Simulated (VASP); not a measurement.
Crystal: GaF.

```
Ga F
1.0
     0.00000    2.57696    2.57696
     2.57696    0.00000    2.57696
     2.57696    2.57696    0.00000
Ga F
1 1
Cartesian
  1.2885 1.2885 1.2885
  0.0000 0.0000 0.0000
```

The cell was built by a generator and needn't be a form met in nature.

| Quantity | Value |
| --- | --- |
| Program | VASP 6.6.1 |
| Task | relaxation of cell and atoms |
| Functional | RPBE |
| Potentials or basis | VASP PAW PBE potentials, release 64 (Ga_d, F) |
| Cutoff | 600 eV |
| k mesh | 9 × 9 × 9 |
| Occupations | fermi-dirac, width 0.05 eV |
| Spin | no spin polarisation |

At the start: pressure 17.4 GPa; volume 17.11 Å³/atom.

Q: Where does the relaxation end?

A: Over 4 steps the energy falls by 300.9 meV/atom and the volume is 24.41 Å³/atom (+42.7 %); space group F-43m (No. 216, to 0.05 Å).

Step by step:
| step | energy change (eV) | largest force (eV/Å) | pressure (GPa) | volume (Å³) |
| --- | --- | --- | --- | --- |
| 1 | 0.0000 | 0.0000 | 17.40 | 34.23 |
| 2 | -0.5608 | 0.0000 | 3.10 | 44.28 |
| 3 | -0.5993 | 0.0000 | 0.74 | 47.63 |
| 4 | -0.6018 | 0.0000 | 0.05 | 48.83 |

Final structure:
```cif
data_structure
_symmetry_space_group_name_H-M 'P 1'
_symmetry_Int_Tables_number 1
_cell_length_a 4.1026
_cell_length_b 4.1026
_cell_length_c 4.1026
_cell_angle_alpha 60.000
_cell_angle_beta 60.000
_cell_angle_gamma 60.000
_cell_volume 48.83
loop_
_atom_site_label
_atom_site_type_symbol
_atom_site_fract_x
_atom_site_fract_y
_atom_site_fract_z
_atom_site_occupancy
Ga1 Ga 0.25000 0.25000 0.25000 1
F1 F 0.00000 0.00000 0.00000 1
```

Caveat: the volume moved by over 15 % at a fixed basis, so the end points are rough; the PAW data sets were made with another functional, which shifts forces and pressure a little.

Time and hardware: the RPBE cell relaxation behind this (2 atoms in its input) took 81 s of wall time on one MPI rank of Intel Xeon Platinum 8488C (Sapphire Rapids). Launch command: `mpirun -np 1 vasp_std > vasp.out`. The host was shared with other jobs, which can slow a run.
